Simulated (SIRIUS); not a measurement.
Runs of SIRIUS 7.12.0 on Ge2Mo. It takes space group P4/mmm (No. 123, tetragonal). Conventional cell: a = 2.920 Å, b = 2.920 Å, c = 6.767 Å, α = 90.00°, β = 90.00°, γ = 90.00°. Ge (site symmetry 4mm) has 1 Mo at 2.09 Å as nearest neighbours. Mo (site symmetry 4/mmm) has 2 Ge at 2.09 Å as nearest neighbours. The cell was built by a generator and needn't be a form met in nature.

| level | gap on the mesh (eV) | pressure (GPa) | largest force (eV/Å) |
| --- | --- | --- | --- |
| revPBE | none | 25.1 | 7.62 |
| PBEsol | none | 19.0 | (a) |
| PW91 | none | (c) | (b) |
| AM05 | none | 18.4 | 7.22 |
| KT2 | none | 17.7 | 7.18 |

Alike in all rows: task single point; potentials or basis PseudoDojo 0.4.1 PBE standard (scalar relativistic); no spin polarisation; cell as given; k mesh 5 × 5 × 2; cutoff (eV) 1102; smearing fermi-dirac 0.05 eV; the mesh is coarse, so values aren't converged.

Question: Fill in the values left out.

Answer: (a) 7.26; (b) 7.46; (c) 23.5.

Caveats: all runs use coarse meshes; the potentials were made for another functional, which shifts forces and pressure.

A k mesh can miss the band edges, and the runs leave out spin-orbit coupling on Ge, Mo.

A gap of «none» marks a metal or a gap under the smearing width.

Wall-clock times with 3 atoms in the input: PBEsol single point, 46 s; PW91 single point, 48 s; AM05 single point, 49 s; revPBE single point, 50 s; KT2 single point, 52 s. They ran on one thread of Intel Xeon Platinum 8259CL (Skylake/Cascade Lake). The times give a sense of scale, and aren't a controlled comparison. The hosts were shared with other jobs, which can slow a run.
